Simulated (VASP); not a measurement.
# Si48H19N in VASP: further runs, part 2 of 2

VASP 6.6.1.

## 3. Single point, PBE

File INCAR:

```
SYSTEM = Si48H19N
ALGO = Normal
EDIFF = 1E-7
ENCUT = 400
GGA = PE
ISIF = 2
ISMEAR = 0
ISYM = 0
LASPH = .True.
LCHARG = .False.
LREAL = Auto
LWAVE = .False.
NCORE = 4
NELM = 60
PREC = Accurate
SIGMA = 0.05
```

File KPOINTS:

```
k-points
0
Gamma
  1 1 1
  0 0 0
```

File POSCAR:

```
Si48H19N                                
1.0
    7.6805938572      7.6805938572      0.0000000000
   -7.6805938572      7.6805938572      0.0000000000
    0.0000000000      0.0000000000     23.4276500000
  Si              H               N             
    48    19     1
Selective dynamics
Direct
     0.6851794889148100    0.3140400723721484    0.4100553726282845   T   T   T
     0.8143850673155085    0.6879793429571602    0.4084663276597889   T   T   T
     0.0404725952311743    0.9594892764457472    0.4419271893592845   T   T   T
     0.3117461694232847    0.1852423088454261    0.4085285014394391   T   T   T
     0.9604301001548994    0.5426328194156191    0.4383250524298113   T   T   T
     0.1939341693217174    0.8058043515213013    0.4179505150100309   T   T   T
[... 32 lines left out ...]
     0.5035948725082978    0.9963062704181677    0.2027641088300966   T   T   T
     0.4962789649644072    0.5036268232703069    0.2027095015792516   T   T   T
     0.8750000000000000    0.3750000000000000    0.1455075519999980   F   F   F
     0.8750000000000000    0.8750000000000000    0.1455075519999980   F   F   F
     0.1250000000000000    0.1250000000000000    0.1455075519999980   F   F   F
     0.3750000000000000    0.3750000000000000    0.1455075519999980   F   F   F
     0.1250000000000000    0.6250000000000000    0.1455075519999980   F   F   F
     0.3750000000000000    0.8750000000000000    0.1455075519999980   F   F   F
[... 16 lines left out ...]
     0.7016281893000027    0.5483718106999973    0.1067115139999970   F   F   F
     0.5483718106999973    0.7016281893000027    0.1067115139999970   F   F   F
     0.3124988811474721    0.6791983091224569    0.4908954980654218   T   T   T
     0.1779605444247490    0.7244975200161422    0.5182807220776476   T   T   T
     0.2954046154763891    0.8236700347718376    0.5138511830628655   T   T   T
     0.2515553241534376    0.7516763724139394    0.4936693714678776   T   T   T
```

Potentials or basis: VASP PAW PBE potentials, release 64 (Si, H, N).

On the command line:

```sh
$ cat potpaw_PBE.64/Si/POTCAR potpaw_PBE.64/H/POTCAR potpaw_PBE.64/N/POTCAR > POTCAR
$ mpirun -np 8 vasp_gam > vasp.out
```

OUTCAR:

```text
SYSTEM = Si48H19N
   EDIFF = 1E-7
   ENCUT = 400
   GGA = PE
   ISIF = 2
   ISMEAR = 0
   ISYM = 0
   LASPH = .True.
   LREAL = Auto
   NELM = 60
   PREC = Accurate

 ion  position               nearest neighbor table
   1  0.685  0.314  0.410-  15 2.34   9 2.34   8 2.35  20 3.14  24 3.14
   2  0.814  0.688  0.408-  10 2.32   5 2.34  16 2.34  18 3.10  24 3.13
   3  0.040  0.959  0.442-  10 2.39  11 2.39   6 2.43
   4  0.312  0.185  0.409-  11 2.32  12 2.35   7 2.35  19 3.10  20 3.13
   5  0.960  0.543  0.438-   2 2.34   9 2.38  13 2.39
   6  0.194  0.806  0.418-  68 1.97  13 2.35  14 2.35   3 2.43
   7  0.456  0.038  0.439-   4 2.35  15 2.38  14 2.39
   8  0.539  0.461  0.438-   1 2.35  12 2.38  16 2.38
   9  0.875  0.390  0.377-   1 2.34  24 2.38  17 2.38   5 2.38
  10  0.890  0.877  0.378-   2 2.32  23 2.38   3 2.39  18 2.39
  11  0.123  0.110  0.378-   4 2.32  17 2.38   3 2.39  19 2.39
  12  0.388  0.375  0.376-   4 2.35  20 2.37  21 2.37   8 2.38
  13  0.111  0.628  0.376-  18 2.34   6 2.35  21 2.37   5 2.39
  14  0.372  0.889  0.375-  19 2.33   6 2.35  22 2.37   7 2.39
  15  0.610  0.124  0.378-   1 2.34  23 2.38  20 2.38   7 2.38
  16  0.625  0.612  0.376-   2 2.34  24 2.37  22 2.37   8 2.38
  17  0.999  0.250  0.325-  25 2.38   9 2.38  11 2.38  29 2.38
  18  1.000  0.750  0.312-  26 2.32  27 2.32  13 2.34  10 2.39   2 3.10
  19  0.249  0.000  0.312-  28 2.32  27 2.32  14 2.33  11 2.39   4 3.10
  20  0.500  0.250  0.312-  32 2.32  28 2.33  12 2.37  15 2.38   4 3.13   1 3.14
  21  0.249  0.500  0.324-  13 2.37  12 2.37  29 2.38  30 2.38
  22  0.499  0.751  0.324-  14 2.37  16 2.37  30 2.38  31 2.38
  23  0.750  0.000  0.325-  25 2.38  15 2.38  10 2.38  31 2.38
  24  0.750  0.500  0.312-  32 2.32  26 2.33  16 2.37   9 2.38   2 3.13   1 3.14
  25  0.873  0.127  0.265-  33 2.37  17 2.38  23 2.38  35 2.38
  26  0.876  0.625  0.256-  18 2.32  24 2.33  37 2.33  34 2.33
  27  0.123  0.877  0.256-  19 2.32  18 2.32  35 2.32  38 2.33
  28  0.375  0.124  0.256-  19 2.32  20 2.33  39 2.33  36 2.33
  29  0.126  0.373  0.265-  36 2.38  21 2.38  17 2.38  37 2.38
  30  0.373  0.627  0.264-  38 2.37  22 2.38  21 2.38  40 2.38
[... 35 lines left out ...]
  66  0.178  0.724  0.518-  68 1.03
  67  0.295  0.824  0.514-  68 1.03
  68  0.252  0.752  0.494-  66 1.03  67 1.03  65 1.03   6 1.97

IMPORTANT INFORMATION: All symmetrisations will be switched off!
[... 235 lines left out ...]
 non-spin polarized calculation
 Gauss-broadening in eV      SIGMA  =   0.05
  energy-cutoff  :      400.00
  volume of cell :     2764.07
 maximum number of plane-waves:     25105
 NGX is ok and might be reduce to    70
   NGX = 35   NGY = 35   NGZ = 77

 number of electron     215.9999961 magnetization

 Free energy of the ion-electron system (eV)
  ---------------------------------------------------
  ext. energy  EPLUGINS =         0.00000000
  ---------------------------------------------------
  free energy    TOTEN  =      -320.50356540 eV

  energy without entropy =     -320.50356540  energy(sigma->0) =     -320.50356540

 E-fermi :  -0.7349     XC(G=0):  -4.1812

 val. band max:       -0.9688872881   @ k =   0.0000   0.0000   0.0000
 cond. band min:      -0.5057457225   @ k =   0.0000   0.0000   0.0000
 fundamental gap:      0.4631415656
 Fermi energy:        -0.7348784246

 k-point     1 :       0.0000    0.0000    0.0000
  band No.  band energies     occupation
      1     -20.6989      2.00000
      2     -12.4249      2.00000
      3     -11.5775      2.00000
      4     -11.5735      2.00000
      5     -11.5405      2.00000
      6     -11.1430      2.00000
[... 112 lines left out ...]
    119       1.2058      0.00000
    120       1.2275      0.00000
 [bands above 120 left out]

------------------------ aborting loop because EDIFF is reached ----------------------------------------

  FORCE on cell =-STRESS in cart. coord.  units (eV):
  Direction    XX          YY          ZZ          XY          YZ          ZX
  --------------------------------------------------------------------------------------
  -------------------------------------------------------------------------------------
  Total       26.0894132     14.2157107      5.5098222     -0.0117597      0.1476963      0.6249033
  in kB       15.1226036      8.2400688      3.1937421     -0.0068165      0.0856114      0.3622222
  external PRESSURE =       8.8521382 kB  Pullay stress =       0.0000000 kB

 VOLUME and BASIS-vectors are now :
 -----------------------------------------------------------------------------
  energy-cutoff  :      400.00
  volume of cell :     2764.07
      direct lattice vectors                 reciprocal lattice vectors
     7.680593857  7.680593857  0.000000000     0.065099133  0.065099133  0.000000000
    -7.680593857  7.680593857  0.000000000    -0.065099133  0.065099133  0.000000000
     0.000000000  0.000000000 23.427650000     0.000000000  0.000000000  0.042684606

 POSITION                                       TOTAL-FORCE (eV/Angst)
 -----------------------------------------------------------------------------------
      2.85057      7.67460      9.60663        -0.106677     -0.001353     -0.052268
      0.97087     11.53905      9.56941         0.131984      0.004663     -0.095547
     -7.05859      7.68030     10.35332        -0.019879      0.000148      0.089328
      0.97162      3.81717      9.57086         0.133038     -0.003509     -0.095352
      3.20893     11.54442     10.26893        -0.031149     -0.006784      0.068421
     -4.69953      7.67859      9.79160        -0.021980      0.000258      0.082765
[... 60 lines left out ...]
     -4.05739      8.59516     12.03833         0.015375     -0.001544      0.020416
     -3.84123      7.70542     11.56551         0.002907      0.011878      0.040092
 -----------------------------------------------------------------------------------
    total drift:                                0.000946      0.000263     -0.031789

  FREE ENERGIE OF THE ION-ELECTRON SYSTEM (eV)
  ---------------------------------------------------
  free  energy   TOTEN  =      -320.5035654041 eV

  energy  without entropy=     -320.5035654041  energy(sigma->0) =     -320.50356540
```

Wall time 2.4 min (8 MPI ranks of Intel Xeon Platinum 8488C (Sapphire Rapids), shared host); peak memory 0.34 GiB.

Results:

```yaml
Free_energy: -320.5036 eV
Largest_force: 0.376 eV/Å
Band_gap_on_the_k_mesh: 0.46 eV, direct
```

Forces in eV/Å, atoms in the order of the input:
```
Si  -0.107 -0.001 -0.052
Si   0.132  0.005 -0.096
Si  -0.020  0.000  0.089
Si   0.133 -0.004 -0.095
Si  -0.031 -0.007  0.068
Si  -0.022  0.000  0.083
Si  -0.033  0.009  0.067
Si   0.029  0.000  0.087
Si  -0.028 -0.016  0.098
Si   0.011 -0.034  0.090
Si   0.010  0.033  0.090
Si   0.037 -0.042  0.088
Si  -0.019 -0.028  0.067
Si  -0.019  0.028  0.067
Si  -0.030  0.016  0.097
Si   0.037  0.042  0.087
Si   0.006 -0.004  0.034
Si  -0.031 -0.061  0.116
Si  -0.031  0.060  0.116
Si  -0.008 -0.012  0.166
Si  -0.003 -0.005  0.023
Si  -0.003  0.006  0.022
Si   0.007  0.005  0.034
Si  -0.009  0.015  0.165
Si   0.000  0.000  0.000
Si   0.003  0.000 -0.024
Si  -0.002  0.000 -0.033
Si   0.003  0.001 -0.025
Si  -0.003 -0.003  0.000
Si   0.003  0.000  0.003
Si  -0.003  0.004 -0.001
Si  -0.008  0.000 -0.014
Si   0.010  0.000 -0.038
Si  -0.007  0.001 -0.040
Si  -0.019  0.000 -0.052
Si  -0.007 -0.001 -0.040
Si   0.011  0.001 -0.061
Si   0.007  0.000 -0.037
Si   0.011 -0.001 -0.061
Si  -0.019  0.000 -0.062
Si   0.305  0.027 -0.161
Si  -0.332  0.004 -0.176
Si  -0.333 -0.009 -0.169
Si  -0.321  0.006 -0.163
Si   0.305 -0.026 -0.155
Si   0.308  0.022 -0.156
Si   0.308 -0.030 -0.166
Si  -0.315 -0.009 -0.152
H   -0.284 -0.017 -0.034
H    0.261  0.021  0.059
H   -0.260  0.035  0.064
H    0.288 -0.028 -0.045
H   -0.260 -0.036  0.065
H    0.288  0.027 -0.044
H   -0.259  0.019  0.061
H    0.296 -0.015 -0.036
H   -0.293  0.029 -0.035
H    0.265 -0.031  0.055
H   -0.294 -0.029 -0.036
H    0.265  0.031  0.056
H   -0.284  0.017 -0.034
H    0.261 -0.023  0.059
H   -0.260 -0.021  0.061
H    0.295  0.015 -0.035
H    0.022  0.007  0.004
H    0.023 -0.003  0.025
H    0.015 -0.002  0.020
N    0.003  0.012  0.040
```

Caveat: the cutoff is under 1.25 times the usual one of these potentials, so pressure, stress and relaxed cells hold a basis-set (Pulay) error. A hybrid or GW would open this gap; PBE tends to underestimate it.

## 4. Single point, RPBE

Changes to INCAR since step 3:

```diff
@@ -4,3 +4,3 @@
 ENCUT = 400
-GGA = PE
+GGA = RP
 ISIF = 2
```

KPOINTS is that of step 3.

POSCAR is that of step 3.

On the command line:

```sh
$ cat potpaw_PBE.64/Si/POTCAR potpaw_PBE.64/H/POTCAR potpaw_PBE.64/N/POTCAR > POTCAR
$ mpirun -np 8 vasp_gam > vasp.out
```

Run time: 2.4 min. Hardware: 8 MPI ranks of Intel Xeon Platinum 8488C (Sapphire Rapids), shared host; peak memory 0.34 GiB.

Results (log left out):

| Quantity | Value |
| --- | --- |
| Free energy | -309.3895 eV |
| Largest force | 0.435 eV/Å |
| Band gap on the k mesh | 0.49 eV, direct |

Forces on the atoms (eV/Å):
```
Si  -0.083 -0.001 -0.005
Si   0.112 -0.005 -0.044
Si  -0.062  0.000  0.194
Si   0.114  0.006 -0.044
Si   0.012 -0.018  0.195
Si  -0.066 -0.001  0.033
Si   0.009  0.023  0.190
Si  -0.007  0.000  0.223
Si  -0.005 -0.017  0.129
Si  -0.012 -0.024  0.115
Si  -0.013  0.023  0.114
Si   0.015 -0.043  0.121
Si  -0.003 -0.033  0.084
Si  -0.003  0.034  0.083
Si  -0.007  0.016  0.127
Si   0.016  0.043  0.121
Si   0.007 -0.003  0.046
Si  -0.037 -0.060  0.134
Si  -0.039  0.060  0.134
Si  -0.006 -0.012  0.182
Si  -0.003 -0.007  0.030
Si  -0.003  0.008  0.030
Si   0.007  0.004  0.046
Si  -0.007  0.014  0.180
Si   0.003  0.000 -0.003
Si   0.004 -0.004 -0.030
Si  -0.007  0.000 -0.041
Si   0.004  0.005 -0.030
Si  -0.005 -0.001 -0.001
Si   0.004 -0.001  0.001
Si  -0.004  0.002 -0.002
Si  -0.013  0.000 -0.021
Si   0.017  0.000 -0.034
Si  -0.014  0.000 -0.038
Si  -0.024  0.000 -0.052
Si  -0.015  0.000 -0.038
Si   0.018  0.000 -0.062
Si   0.013  0.000 -0.036
Si   0.018  0.000 -0.062
Si  -0.024  0.000 -0.064
Si   0.305  0.030 -0.266
Si  -0.333  0.006 -0.281
Si  -0.333 -0.012 -0.273
Si  -0.321  0.009 -0.268
Si   0.305 -0.027 -0.260
Si   0.308  0.024 -0.261
Si   0.307 -0.033 -0.270
Si  -0.315 -0.011 -0.257
H   -0.330 -0.017 -0.049
H    0.308  0.021  0.045
H   -0.307  0.035  0.050
H    0.335 -0.028 -0.061
H   -0.307 -0.036  0.051
H    0.334  0.027 -0.060
H   -0.306  0.020  0.047
H    0.342 -0.015 -0.052
H   -0.339  0.028 -0.051
H    0.311 -0.031  0.041
H   -0.340 -0.029 -0.051
H    0.311  0.031  0.042
H   -0.331  0.017 -0.050
H    0.307 -0.023  0.045
H   -0.306 -0.021  0.047
H    0.342  0.015 -0.050
H    0.008  0.009  0.040
H    0.041  0.011  0.049
H    0.032 -0.024  0.045
N    0.059  0.016  0.151
```

Levels at points of the mesh, in eV from the valence-band top:
```tsv
k point	band 104	band 105	band 106	band 107	band 108	band 109	band 110	band 111	band 112	band 113
(0.00, 0.00, 0.00)	-0.45	-0.26	-0.22	-0.06	0.00	0.49	1.14	1.24	1.29	1.33
```

Caveat: the cutoff is under 1.25 times the usual one of these potentials, so pressure, stress and relaxed cells hold a basis-set (Pulay) error; the PAW data sets were made with another functional, which shifts forces and pressure a little. A hybrid or GW would open this gap; RPBE tends to underestimate it.

## 5. Single point, RPBE+D3(BJ)

Changes to INCAR since step 4:

```diff
@@ -8,2 +8,3 @@
 ISYM = 0
+IVDW = 12
 LASPH = .True.
```

KPOINTS is that of step 4.

POSCAR is that of step 4.

On the command line:

```sh
$ cat potpaw_PBE.64/Si/POTCAR potpaw_PBE.64/H/POTCAR potpaw_PBE.64/N/POTCAR > POTCAR
$ mpirun -np 8 vasp_gam > vasp.out
```

It took 2.7 min on 8 MPI ranks of Intel Xeon Platinum 8488C (Sapphire Rapids), shared host; peak memory 0.34 GiB.

The run converged. Its results:

- Free energy: -362.9853 eV
- Largest force: 0.528 eV/Å
- Band gap on the k mesh: 0.49 eV, direct
- Dispersion energy per atom: -0.788 eV

Forces on the atoms (eV/Å):
```
Si  -0.054  0.005 -0.031
Si  -0.020  0.003  0.071
Si   0.271  0.001 -0.417
Si  -0.019 -0.003  0.065
Si   0.022  0.039 -0.376
Si  -0.336  0.002 -0.408
Si   0.024 -0.045 -0.375
Si  -0.003  0.000 -0.364
Si  -0.137  0.213 -0.246
Si   0.210  0.268 -0.214
Si   0.210 -0.267 -0.215
Si   0.141  0.232 -0.258
Si  -0.205 -0.018 -0.144
Si  -0.205  0.019 -0.139
Si  -0.139 -0.213 -0.247
Si   0.143 -0.233 -0.258
Si   0.002 -0.004 -0.102
Si   0.092  0.164 -0.004
Si   0.090 -0.162 -0.005
Si   0.009  0.021 -0.136
Si  -0.015  0.001 -0.100
Si  -0.015  0.000 -0.101
Si   0.003  0.004 -0.101
Si   0.012 -0.026 -0.133
Si   0.000  0.001  0.000
Si   0.010 -0.004  0.072
Si  -0.005  0.000  0.059
Si   0.009  0.005  0.071
Si  -0.006  0.003  0.006
Si   0.005  0.000  0.015
Si  -0.005 -0.003  0.005
Si  -0.017  0.000  0.084
Si  -0.022  0.000  0.167
Si   0.026 -0.001  0.164
Si   0.012  0.000  0.147
Si   0.026  0.000  0.164
Si  -0.021  0.002  0.142
Si  -0.026  0.000  0.168
Si  -0.021 -0.001  0.142
Si   0.014  0.000  0.141
Si   0.284  0.028  0.220
Si  -0.311  0.006  0.206
Si  -0.310 -0.011  0.213
Si  -0.300  0.008  0.217
Si   0.283 -0.026  0.226
Si   0.286  0.023  0.225
Si   0.286 -0.031  0.215
Si  -0.294 -0.011  0.228
H   -0.299 -0.017  0.021
H    0.276  0.021  0.115
H   -0.275  0.034  0.120
H    0.303 -0.028  0.010
H   -0.275 -0.035  0.121
H    0.303  0.027  0.010
H   -0.274  0.019  0.117
H    0.310 -0.015  0.018
H   -0.307  0.028  0.019
H    0.279 -0.031  0.111
H   -0.308 -0.029  0.018
H    0.279  0.030  0.111
H   -0.299  0.017  0.020
H    0.276 -0.022  0.115
H   -0.274 -0.021  0.117
H    0.310  0.015  0.019
H   -0.029  0.009 -0.035
H    0.017  0.019 -0.040
H    0.005 -0.028 -0.046
N   -0.003  0.017  0.001
```

Levels at points of the mesh, in eV from the valence-band top:
```
           k point  band 104  band 105  band 106  band 107  band 108  band 109  band 110  band 111  band 112  band 113
(0.00, 0.00, 0.00)     -0.45     -0.26     -0.22     -0.06      0.00      0.49      1.14      1.24      1.29      1.33
```

Caveat: the cutoff is under 1.25 times the usual one of these potentials, so pressure, stress and relaxed cells hold a basis-set (Pulay) error; the PAW data sets were made with another functional, which shifts forces and pressure a little. Expect the measured gap to be larger: semilocal functionals such as RPBE lack the derivative discontinuity.

## 6. Summary

| task | level | cell | gap on the mesh (eV) | largest force (eV/Å) |
| --- | --- | --- | --- | --- |
| relaxation of the atoms | PBE+D3(BJ) | atoms relaxed | 0.46 | - |
| single point | PBE | as given | 0.46 | 0.38 |
| single point | RPBE | as given | 0.49 | 0.44 |
| single point | RPBE+D3(BJ) | as given | 0.49 | 0.53 |

Alike in all rows: potentials or basis VASP PAW PBE potentials, release 64 (Si, H, N); no spin polarisation; k mesh 1 × 1 × 1; cutoff (eV) 400; smearing gaussian 0.05 eV.

On the cell as given the gap runs from 0.46 eV (PBE) to 0.49 eV (RPBE).

Caveats: the cutoff is under 1.25 times the usual one of these potentials, so pressure, stress and relaxed cells hold a basis-set (Pulay) error; the PAW data sets were made with another functional, which shifts forces and pressure a little (some runs).

Absolute energies hang on the potentials; compare differences alone.
